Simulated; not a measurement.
**GdSi in the CrB-type structure**

Level of theory: DFT, PBE+U (U_eff = 6 eV on Gd 4f), scalar-relativistic, collinear spin; plane waves to 420 eV with PAW datasets, 8×8×8 k-mesh, Gaussian smearing of 0.05 eV; PAW files: the program's generated set soft_2.

```
Gd Si
1.0
     2.14670   -5.37416    0.00000
     2.14670    5.37416    0.00000
     0.00000    0.00000    3.88313
Gd Si
2 2
Direct
  0.85755 0.14245 0.25000
  0.14245 0.85755 0.75000
  0.57264 0.42736 0.25000
  0.42736 0.57264 0.75000
```

The start was a prototype's sites filled with these elements. The Crystallography Open Database lists the compound in space group Pnma, so this is a trial structure.

The geometry is fixed. Moments are started on Gd in several ways. Signs follow the order of those atoms. q is the propagation vector of an order in a doubled cell, in units of this cell's reciprocal vectors; doubled cells take an equivalent mesh or are counted from a ferromagnetic run in the same cell, unless said otherwise. Energies count from the first row, the state in which the cell was relaxed.

The starts:
- ferromagnetic
- no spin polarisation
- antiferromagnetic in the cell, signs +-
- antiparallel, q = (0, 0, 1/2), signs ++--
- antiparallel, q = (0, 1/2, 0), signs ++--

**Question.** Which start ends lowest?

**Answer.** Lowest: ferromagnetic.

```tsv
start	largest typed moment (μB)	ΔE (meV/atom)	gap on the mesh (eV)	P (GPa)	final spin moments (μB)
ferromagnetic	7.89*	0.0	metal	0.0	Gd 7.17
no spin polarisation	0.00	5328.5	metal	5.7	none
antiferromagnetic in the cell, signs +-	7.00*	15.3	metal	0.2	Gd 7.10, -7.10
antiparallel, q = (0, 0, 1/2), signs ++--	7.00*	4.4	metal	0.2	Gd 7.14, -7.14
antiparallel, q = (0, 1/2, 0), signs ++--	7.00*	14.1	metal	0.2	Gd 7.11, -7.11
```

A star marks runs that didn't start from the typed moments alone: they went on from the state of an earlier run.

The program noted a lower state or an instability beside: antiferromagnetic in the cell, signs +-; antiparallel, q = (0, 0, 1/2), signs ++--; antiparallel, q = (0, 1/2, 0), signs ++--. The lower rows of the table may be what it saw.

The atoms aren't at rest in: no spin polarisation (forces up to 0.72 eV/Å); antiferromagnetic in the cell, signs +- (forces up to 0.16 eV/Å); antiparallel, q = (0, 0, 1/2), signs ++-- (forces up to 0.16 eV/Å); antiparallel, q = (0, 1/2, 0), signs ++-- (forces up to 0.15 eV/Å), so relaxing would lower these rows.

The row without spin polarisation prices the pairing of the open shell's electrons, in one of several fillings that the shell can take under U, not a magnetic ordering energy.

Only orders that fit these small cells were tried, so the real crystal's order may be another.

Scalar-relativistic only: spin–orbit splittings of the heavy atoms' levels are missing. Site moments are of spin, integrated over atomic spheres.

Timing: 6 of the runs behind this (inputs of 4 to 8 atoms) took 47 s to 1.9 min of wall time each (median 83 s), on 2 threads of Arm Neoverse V2. Among them: PBE+U fixed-volume relaxation (4 atoms), 73 s; PBE+U single point (4 runs, 4 to 8 atoms), 47 to 98 s each. Launch command: `dft run input.yaml --threads 2 --pin off --max-ram 2662MiB --backend cpu --events-out ev --progress --plain --runs-dir out`. The times give a sense of scale, and aren't a controlled comparison. The hosts were shared, and the program was a development build.
